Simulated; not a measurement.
All numbers below come from an electronic-structure code, DFT PBE, scalar-relativistic, plane waves, PAW. Settings: cutoff 420 eV, Γ-centred meshes spaced at most about 0.3 Å⁻¹, and about 0.25 Å⁻¹ or finer for metals (2π included), Gaussian smearing. No spin polarisation.

Each guess is relaxed in cell and atoms at zero pressure, on a coarse mesh first where it starts far from rest and then on a converged one. The steps can't lower the symmetry of the start, but it can rise. Energies are static (0 K, no zero-point motion).

Two unrelaxed guesses for Ga4AsN3:

A.

Space group I4/mmm (No. 139). a = 5.052 Å, b = 5.052 Å, c = 10.104 Å, α = 90.00°, β = 90.00°, γ = 90.00°
```
atom  site  symmetry       x       y       z
  Ga    4c      mmm. 0.0000  0.5000  0.0000
  Ga    4e       4mm  0.0000  0.0000  0.2500
  As    2a     4/mmm  0.0000  0.0000  0.0000
   N    4d      -4m2  0.0000  0.5000  0.2500
   N    2b     4/mmm  0.5000  0.5000  0.0000
```

B.

Space group P-43m (No. 215). a = 5.052 Å, b = 5.052 Å, c = 5.052 Å, α = 90.00°, β = 90.00°, γ = 90.00°
| atom | site | symmetry | x | y | z |
| --- | --- | --- | --- | --- | --- |
| Ga | 4e | .3m | 0.2500 | 0.7500 | 0.2500 |
| As | 1a | -43m | 0.0000 | 0.0000 | 0.0000 |
| N | 3c | -42.m | 0.0000 | 0.5000 | 0.5000 |

Question: Which guess leads to the lower structure, and by how much?

Answer: B ends lower, by 0.54 eV/atom. A: I4/mmm at 16.1 Å³/atom → I4/mmm at 12.5 Å³/atom; B: P-43m at 16.1 Å³/atom → P-43m at 14.3 Å³/atom. Counting As or N atoms around Ga (for each partner element, those within 1.25 times its shortest distance or 1.15 times the sum of covalent radii, where it is the nearest in units of that sum or under 1.3; a plus sign parts groups by distance over the sum of covalent radii), the end of A has Ga 2+4 and the end of B has Ga 4. End of A. Conventional cell: a = 4.759 Å, c = 8.820 Å. Ga on a site of symmetry mmm is surrounded by 2 N at 2.21 Å, 2 As at 2.38 Å and 2 N at 2.38 Å; around As lie 6 Ga at 2.38–2.47 Å; N on a site of symmetry -4m2 is surrounded by 2 Ga at 2.21 Å and 4 Ga at 2.39 Å; 2 more sites not described. End of B. Conventional cell: a = 4.860 Å. Ga is surrounded by 3 N at 2.05 Å and 1 As at 2.30 Å; As has 4 Ga at 2.30 Å; N is surrounded by 4 Ga at 2.05 Å.

Ends held by symmetry can be saddle points. Neither end is the lowest form computed: that has As and N ordered on zinc blende sites, space group P-4m2 (No. 115) and lies 63 meV/atom below the better end. Some candidate types were left out of the draw beforehand, so a known form may be missing.
